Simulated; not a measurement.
**Vibrational response of YB2**

The calculation used an electronic-structure code, DFT PBE, scalar-relativistic, plane waves, PAW. Cutoff 420 eV, 18×18×12 k-points (Γ-centred), Fermi-Dirac smearing of 0.15 eV. No spin polarisation. Phonons by linear response, acoustic sum rule imposed.

Relaxed structure:
```
Y B
1.0
     3.29255    0.00000    0.00000
    -1.64628    2.85143    0.00000
     0.00000    0.00000    3.86532
Y B
1 2
Cartesian
  0.0000 0.0000 1.9327
  0.0000 1.9010 0.0000
  1.6463 0.9505 0.0000
```

The cell has the AlB2 type, in a space group that the Crystallography Open Database lists for this formula; it was reached from a generator's guess. In a metal, frequencies depend on the k mesh and the smearing, soft modes most.

Question: Is this structure stable against zone-centre distortions?

Answer: Yes, at Γ: no optical mode is imaginary. Strains and other wave vectors aren't tested by this run.

Question: List the optical modes at Γ (i marks imaginary ones).

Answer:
| frequency (cm⁻¹) | degeneracy |
| --- | --- |
| 344 | 2 |
| 361 | 1 |
| 585 | 1 |
| 603 | 2 |

The PBE phonon run behind this took 93 s of wall time on one thread of Arm Neoverse V2, with a peak memory of 1.1 GiB. The command was `dft run input.yaml --threads 1 --pin off --max-ram 2048MiB --backend cpu --events-out ev --progress --plain --runs-dir out`. The host was shared with other jobs. The program was a development build.
